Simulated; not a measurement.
Input

```yaml
crystal:
  lattice:
    - [0.0, 3.0719026783, 3.0719026783]
    - [3.0719026783, 0.0, 3.0719026783]
    - [3.0719026783, 3.0719026783, 0.0]
  atoms:
    - { symbol: Nb, position: [0.125, 0.125, 0.125] }
    - { symbol: Nb, position: [0.875, 0.875, 0.875] }
hamiltonian:
  xc: pbe
  pseudopotentials:
    kind: paw
    paw:
      Nb: "pseudopotentials/Nb.paw"
basis:
  ecutwfc: 420
  fft_grid_basis: typed
kpoints:
  mp_grid: { grid: [10, 10, 10], shift: [0, 0, 0] }
magnetization:
  spin_polarized: false
scf:
  occupations: { method: fermi_dirac, width: 0.1 }
  lower_state_search: "off"
output:
  stress: true
  write_density: true
  write_potential: true
  elf: true
  volumetric_format: npy
```

Output

```
Engine: dft, x86_64-unknown-linux-gnu
Pseudopotentials: kind: paw
Pseudopotential: Nb, paw, valence charge 13, recommended cutoff 420 eV (normal) 
Functional definition: PBE
  parameter kappa = 0.804
  parameter beta = 0.06672455060314922
  exchange = pbe_x(kappa = kappa, mu = beta*pi^2/3)
  correlation = pbe_c(beta = beta)
Crystal: 2 atoms, lattice volume = 57.977 Å³
Basis set: ecut = 420 eV, 1139 PW (Γ)
Bands: 17, of which v1, the nominal top of the filled ones, is band 13 counted from 1 (12 counted from 0)
Symmetry: 48 space group operations
Space group: Fd-3m (ITA 227), of the structure as read, at distance tolerance 3.9e-5 Å
k-points: 47 of 1000
Non-local potential: Nb, projectors of the file, l = 0: 3, l = 1: 2, l = 2: 2, l = 3: 1
PAW form: soft (Blöchl's): semilocal exchange-correlation on the pseudo side does not see the compensation charge
PAW one-centre angular grid: Nb, 590 points (default); XC on 64 Gauss nodes
Initial density: superposition of atomic densities (neutral atoms: chi_scale 0, normalization atom), corrected by the library's trained network
Initial wavefunctions: pseudopotential atomic-orbital guess
Functional: x = pbe(κ = 0.804, μ = 0.2195149727645171), c = pbe(β = 0.06672455060314922)
SCF iter   1: F=—  HF=-9099.431901 eV  |F-HF|=—  |Δ(HF+E_count)|=         —  Δρ=3.70e-3  dr2=2.84e-3  ethr=1.77e-3  ⟨swp⟩=5.0  Hψ=3933  notcnv=0
SCF iter   2: F=—  HF=-9099.433179 eV  |F-HF|=—  |Δ(HF+E_count)|=   1.28e-3  Δρ=2.15e-3  dr2=1.26e-3  ethr=1.09e-5  ⟨swp⟩=1.1  Hψ=1216  notcnv=0
SCF iter   3: F=—  HF=-9099.434346 eV  |F-HF|=—  |Δ(HF+E_count)|=   1.17e-3  Δρ=3.09e-4  dr2=7.65e-5  ethr=4.83e-6  ⟨swp⟩=2.0  Hψ=1047  notcnv=0
SCF iter   4: F=—  HF=-9099.434378 eV  |F-HF|=—  |Δ(HF+E_count)|=   3.22e-5  Δρ=6.10e-5  dr2=3.39e-6  ethr=2.94e-7  ⟨swp⟩=2.0  Hψ=1047  notcnv=0
SCF iter   5: F=—  HF=-9099.434379 eV  |F-HF|=—  |Δ(HF+E_count)|=   1.33e-6  Δρ=2.06e-5  dr2=2.52e-7  ethr=1.30e-8  ⟨swp⟩=2.0  Hψ=1012  notcnv=0
SCF iter   6: F=-9099.434379 eV  HF=-9099.434379 eV  |F-HF|=5.34e-9  |Δ(HF+E_count)|=   2.28e-7  Δρ=3.30e-6  dr2=2.98e-9  ethr=3.85e-10  ⟨swp⟩=7.8  Hψ=4681  notcnv=0
SCF 1 converged in 6 iterations: F = -9099.434379 eV  dr2 = 2.98e-9
SCF converged after 6 iterations
Free energy (F): -9099.434379 eV
Harris-Foulkes:  -9099.434379 eV  (|F-HF|=5.34e-9)
Internal energy: -9099.292080 eV  (E = F + TS)
E sigma→0 (E₀):  -9099.363230 eV
Entropy (-TS):   -0.142300 eV (-71.150 meV/atom)
Fermi energy:    9.652984 eV
--- Per-component energies (eV) ---
  E_band       = -341.807752
  E_kinetic    = 785.316628
  E_local      = -2269.726077  (includes V_loc(G=0)·N_el)
  E_nonlocal   = 247.277286
  E_hartree    = 765.967132
  E_xc         = -345.759553
  E_vxc        = -418.793134  (∫ρ·V_xc dr)
  E_paw        = -6148.675406  (= ΣΔE_a)
  E_vpaw       = -217.817776  (= ΣTr[D̂ρ^β])
  E_aug_tail   = 0.000014  (compensation charges beyond the density's cutoff)
  E_ewald      = -2133.692104
  E_smearing   = -0.142300  (= −TS)
  E_closure    = 0.000000  (closes the sum)
  Σ components = -9099.434379   (vs F -9099.434379, Δ=0.00e0)
--- Stress (GPa, compression-positive) ---
       -5.897202      -0.000000       0.000000
        0.000000      -5.897202      -0.000000
        0.000000      -0.000000      -5.897202
  P = ⅓ Tr σ = -5.8972 GPa (-58.972 kbar)
--- Band table (eV; the first three rows and the last of 47) ---
  k-point 0: bands = ["-44.8106", "-44.3528", "-21.1404", "-21.1404", "-21.1404", "-20.3086", "-20.3086", "-20.3086", "5.5202", "8.5501", "8.5501", "9.1914", "9.1914", "9.1914", "11.3815", "11.3815", "11.3815"]
  k-point 1: bands = ["-44.8024", "-44.3613", "-21.1504", "-21.1504", "-21.1394", "-20.3101", "-20.2978", "-20.2978", "5.6713", "8.4669", "8.4669", "9.1820", "9.3396", "9.3396", "11.1581", "11.3584", "11.3584"]
  k-point 2: bands = ["-44.7794", "-44.3854", "-21.1756", "-21.1756", "-21.1373", "-20.3136", "-20.2708", "-20.2708", "6.1006", "8.3802", "8.3802", "9.1747", "9.5395", "9.5395", "10.6120", "11.3812", "11.3812"]
  k-point 46: bands = ["-44.5845", "-44.5845", "-21.3345", "-21.3345", "-20.7269", "-20.7269", "-20.1060", "-20.1060", "7.6974", "7.6974", "9.2464", "9.2464", "10.0662", "10.0662", "10.4878", "10.4878", "13.9960"]
```

Command:

```sh
dft run input.yaml --threads 1 --pin off --max-ram 3584MiB --backend cpu --events-out ev --progress --plain --runs-dir out
```

On 1 thread of Intel(R) Xeon(R) Platinum 8259CL CPU @ 2.50GHz (Skylake/Cascade Lake) (shared host) this took about 5.2 s of wall time and 4.6 s of CPU time.
